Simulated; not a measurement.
input.yaml

```yaml
crystal:
  lattice:
    - [-2.444505364, 2.2611756874, 1.3519688409]
    - [2.2611756874, -2.444505364, 1.3519688409]
    - [2.8822526698, 2.8822526698, -1.6877374794]
  atoms:
    - { symbol: Ga, position: [0.9892656099, 0.0107343901, 0.0] }
    - { symbol: Ga, position: [0.7607343901, 0.2392656099, 0.5] }
hamiltonian:
  xc: revpbe
  pseudopotentials:
    kind: paw
    paw:
      Ga: "pseudopotentials/Ga.paw"
basis:
  ecutwfc: 420
  fft_grid_basis: typed
kpoints:
  mp_grid: { grid: [15, 15, 9], shift: [0, 0, 0] }
magnetization:
  spin_polarized: false
scf:
  occupations: { method: fermi_dirac, width: 0.1 }
  lower_state_search: "off"
output:
  stress: true
```

Terminal output

```
Engine: dft, x86_64-unknown-linux-gnu
Pseudopotentials: kind: paw
Pseudopotential: Ga, paw, valence charge 13, recommended cutoff 420 eV (normal) 
Functional definition: revPBE
  parameter kappa = 1.245
  parameter beta = 0.06672455060314922
  exchange = pbe_x(kappa = kappa, mu = beta*pi^2/3)
  correlation = pbe_c(beta = beta)
Crystal: 2 atoms, lattice volume = 35.217 Å³
Basis set: ecut = 420 eV, 685 PW (Γ)
Bands: 17, of which v1, the nominal top of the filled ones, is band 13 counted from 1 (12 counted from 0)
Symmetry: 4 space group operations
Space group: C2/c (ITA 15), of the structure as read, at distance tolerance 3.3e-5 Å
k-points: 544 of 2025
Non-local potential: Ga, projectors of the file, l = 0: 2, l = 1: 2, l = 2: 3, l = 3: 1
PAW form: soft (Blöchl's): semilocal exchange-correlation on the pseudo side does not see the compensation charge
PAW frozen core: Ga, regenerated for the run's functional, and the local potential with it (the file was generated under x = pbe(κ = 0.804, μ = 0.2195149727645171), c = pbe(β = 0.06672455060314922))
PAW one-centre angular grid: Ga, 590 points (default); XC on 64 Gauss nodes
Initial density: superposition of atomic densities (neutral atoms: chi_scale 0, normalization atom), corrected by the library's trained network
Initial wavefunctions: pseudopotential atomic-orbital guess
Functional: x = revpbe(κ = 1.245, μ = 0.2195149727645171), c = pbe(β = 0.06672455060314922)
SCF iter   1: F=—  HF=-7573.834345 eV  |F-HF|=—  |Δ(HF+E_count)|=         —  Δρ=2.96e-3  dr2=1.19e-3  ethr=1.77e-3  ⟨swp⟩=5.1  Hψ=43772  notcnv=0
SCF iter   2: F=—  HF=-7573.833547 eV  |F-HF|=—  |Δ(HF+E_count)|=   7.98e-4  Δρ=8.93e-4  dr2=2.81e-4  ethr=4.59e-6  ⟨swp⟩=2.0  Hψ=19083  notcnv=0
SCF iter   3: F=—  HF=-7573.833467 eV  |F-HF|=—  |Δ(HF+E_count)|=   7.96e-5  Δρ=7.18e-4  dr2=1.44e-4  ethr=1.08e-6  ⟨swp⟩=2.0  Hψ=14673  notcnv=0  defer=1
SCF iter   4: F=—  HF=-7573.833492 eV  |F-HF|=—  |Δ(HF+E_count)|=   2.46e-5  Δρ=1.39e-4  dr2=6.20e-6  ethr=5.55e-7  ⟨swp⟩=3.0  Hψ=16411  notcnv=0  defer=1
SCF iter   5: F=—  HF=-7573.833488 eV  |F-HF|=—  |Δ(HF+E_count)|=   3.56e-6  Δρ=3.43e-5  dr2=4.24e-7  ethr=2.38e-8  ⟨swp⟩=2.0  Hψ=15770  notcnv=0  defer=1
SCF iter   6: F=-7573.833488 eV  HF=-7573.833488 eV  |F-HF|=1.23e-7  |Δ(HF+E_count)|=   7.09e-8  Δρ=1.88e-5  dr2=7.15e-8  ethr=3.85e-10  ⟨swp⟩=5.0  Hψ=39022  notcnv=0
SCF 1 converged in 6 iterations: F = -7573.833488 eV  dr2 = 7.15e-8
SCF converged after 6 iterations
Free energy (F): -7573.833488 eV
Harris-Foulkes:  -7573.833488 eV  (|F-HF|=1.23e-7)
Internal energy: -7573.809830 eV  (E = F + TS)
E sigma→0 (E₀):  -7573.821659 eV
Entropy (-TS):   -0.023658 eV (-11.829 meV/atom)
Fermi energy:    10.686243 eV
--- Per-component energies (eV) ---
  E_band       = -48.157059
  E_kinetic    = 231.184273
  E_local      = -3510.828903  (includes V_loc(G=0)·N_el)
  E_nonlocal   = 844.239640
  E_hartree    = 1657.156482
  E_xc         = -139.775269
  E_vxc        = -117.395853  (∫ρ·V_xc dr)
  E_paw        = -3978.958134  (= ΣΔE_a)
  E_vpaw       = -809.651556  (= ΣTr[D̂ρ^β])
  E_aug_tail   = -0.000202  (compensation charges beyond the density's cutoff)
  E_ewald      = -2676.648977
  E_core_change = -0.178738  (= ΣΔE_core)
  E_smearing   = -0.023658  (= −TS)
  E_closure    = -0.000000  (closes the sum)
  Σ components = -7573.833488   (vs F -7573.833488, Δ=0.00e0)
--- Stress (GPa, compression-positive) ---
        7.962563       0.175486       0.133221
        0.175486       7.962563       0.133221
        0.133221       0.133221       7.795125
  P = ⅓ Tr σ = 7.9068 GPa (79.068 kbar)
```

The revPBE equation of state behind this (2 atoms in its input) took 6.5 s on 2 threads of Intel Xeon 6975P-C (Granite Rapids). The host was shared, and the program was a development build.
